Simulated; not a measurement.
## Is this HfSnTe4 structure stable?

The cell was found from a structure generator's guess, not taken from experiment.

Level of theory: DFT PBE, scalar-relativistic, plane waves, PAW. Settings of the last relaxation (6-atom cell): 420 eV, 6×10×6 k points, Gaussian smearing of 0.10 eV, no spin polarisation.

```cif
data_structure
_symmetry_space_group_name_H-M 'P 1'
_symmetry_Int_Tables_number 1
_cell_length_a 7.2791
_cell_length_b 3.9887
_cell_length_c 7.4284
_cell_angle_alpha 90.000
_cell_angle_beta 90.612
_cell_angle_gamma 90.000
_cell_volume 215.67
loop_
_atom_site_label
_atom_site_type_symbol
_atom_site_fract_x
_atom_site_fract_y
_atom_site_fract_z
_atom_site_occupancy
Hf1 Hf 0.50000 0.50000 0.00000 1
Sn1 Sn 0.00000 0.00000 0.00000 1
Te1 Te 0.18565 0.50000 0.23731 1
Te2 Te 0.65838 0.00000 0.23872 1
Te3 Te 0.34163 0.00000 0.76128 1
Te4 Te 0.81435 0.50000 0.76269 1
```

Energies over the elements count from the elements' standard structures at the same level, with no fitted energy shifts. The references include grey tin.

Question: These tests were run: energy against the elements; phonons on a 1×2×1 q mesh. What do they show?

Answer:

```
                       test                         result
energy against the elements                  −0.44 eV/atom
  phonons on a 1×2×1 q mesh  no imaginary mode on the mesh
```

It fails none of these tests. Whether a mixture of other phases lies lower isn't tested here.

No dispersion correction is applied, so the spacing and binding between layers, chains or molecules are poorly described. Spin–orbit coupling, which can matter for Hf and Te, is left out. The reference form of Te is held partly by dispersion forces, which this level lacks. The run for the phonons used a 6×10×6 k mesh and Fermi–Dirac smearing of 0.15 eV.

Wall times, where recorded: PBE single point (6 atoms), 4.6 s; PBE cell relaxation (6 atoms), 43 s; PBE phonon run, 22 min. They ran on 4 threads of Arm Neoverse V2. Launch command: `dft run input.yaml --threads 4 --pin off --max-ram 8192MiB --backend cpu --events-out ev --progress --plain --runs-dir out`. This isn't a like-for-like benchmark. The hosts were shared with other jobs. The program was a development build.
